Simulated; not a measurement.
A relaxed cell of Al5InSb6 is given with its symmetry left out. The cell was found from a structure generator's guess, not taken from experiment.

Theory: DFT PBE, scalar-relativistic, plane waves, PAW. Cutoff 420 eV, Γ-centred mesh, Gaussian smearing, no spin polarisation.

```yaml
crystal:
  lattice:
    - [4.45004, 0.00000, 0.00000]
    - [0.00000, 4.45004, 0.00000]
    - [0.00000, 0.00000, 18.85658]
  atoms:
    - { symbol: Al, position: [0.00000, 0.00000, 0.82656] }
    - { symbol: Al, position: [0.50000, 0.50000, 0.66319] }
    - { symbol: Al, position: [0.00000, 0.00000, 0.50000] }
    - { symbol: Al, position: [0.50000, 0.50000, 0.33681] }
    - { symbol: Al, position: [0.00000, 0.00000, 0.17344] }
    - { symbol: In, position: [0.50000, 0.50000, 0.00000] }
    - { symbol: Sb, position: [0.50000, 0.00000, 0.74483] }
    - { symbol: Sb, position: [0.00000, 0.50000, 0.58159] }
    - { symbol: Sb, position: [0.50000, 0.00000, 0.41841] }
    - { symbol: Sb, position: [0.00000, 0.50000, 0.25517] }
    - { symbol: Sb, position: [0.50000, 0.00000, 0.09279] }
    - { symbol: Sb, position: [0.00000, 0.50000, 0.90721] }
```

The zero of energy is the elements' standard structures at the same level; no fitted shifts are applied.

**Question.** Find its symmetry and describe it.

**Answer.** P-4m2 (No. 115), with Al and In ordered on zinc blende sites. Conventional cell: a = 4.450 Å, c = 18.857 Å. Around Al on a site of symmetry 2mm lie 4 Sb at 2.70–2.71 Å; around Al on a second site of symmetry 2mm lie 4 Sb at 2.71 Å; In is surrounded by 4 Sb at 2.83 Å; around Sb on its first site lie 4 Al at 2.71 Å; 3 more sites not described.

**Question.** How far does it lie from the elements in energy?

**Answer.** −0.156 eV/atom. It lies below the elements, which doesn't yet make it stable against other compounds or structures.

**Question.** Is it a metal?

**Answer.** No, the gap on the 6×6×2 mesh is 0.88 eV.

The last run used a 6×6×2 mesh (in the run's order of axes) for its 12-atom cell and Gaussian smearing of 0.02 eV. These runs have no spin–orbit coupling, which can matter for Sb. Kohn–Sham gaps at this level usually fall short of measured ones. The missing spin–orbit coupling can work the other way here. A later test with randomly moved atoms came back to the same energy, though modes that don't fit the test's cell weren't probed.

Wall times with 12 atoms in the input, where recorded: PBE single point, 7.1 s; PBE cell relaxation, 51 s. They ran on 4 threads of AMD EPYC 7R43 (Zen 3). Launch command: `dft run input.yaml --threads 4 --pin off --max-ram 8192MiB --backend cpu --events-out ev --progress --plain --runs-dir out`. This isn't a like-for-like benchmark. The hosts were shared with other jobs. The program was a development build.
